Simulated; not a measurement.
This input for ThTe (zincblende structure) was spoiled on purpose:

```yaml
crystal:
  lattice:
    - [0.0, 3.5382096368, 3.5382096368]
    - [3.5382096368, 0.0, 3.5382096368]
    - [3.5382096368, 3.5382096368, 0.0]
  atoms:
    - { symbol: Th, position: [0.0, 0.0, 0.0], spin: 2.0 }
    - { symbol: Te, position: [0.25, 0.25, 0.25] }
basis:
  ecutwfc: 420
  ecutrho_ratio: 4
kpoints:
  mp_grid: { grid: [8, 8, 8] }
hamiltonian:
  xc: pbe
scf:
  occupations: { method: gaussian, width: 0.05 }
  max_iter: 75
output:
  forces: true
  stress: true
```

Launched as:
```sh
dft run input.yaml --threads 2 --pin off --max-ram 3072MiB --backend cpu --events-out ev --progress --plain --runs-dir out
```

What is wrong with it?

A moment without spin polarisation. Against the sound input: crystal.atoms[0].spin: 2.0 (the cap on iterations is only a precaution).

What the program printed:

```
Error: inconsistent input (magnetization.spin_polarized): false but per-atom `spin:`, `per_species`, `initial_magnetization`, `magnetic_field`, or `spin_locking` is set
```

The input was refused before any iteration. It ran for 0.02 s on 2 threads of Intel(R) Xeon(R) 6975P-C (Granite Rapids), with other jobs on the host, peak memory 0.04 GiB. The run before the change (PBE, 420 eV, 8×8×8 mesh) gave:

```tsv
run	P (GPa)	gap on the mesh (eV)	cell moment (μB)	largest force component (eV/Å)
sound	0.0	metal	–	0.000
```

The start was a prototype's sites filled with these elements. The Crystallography Open Database lists the compound in space group Pm-3m, so this is a trial structure.
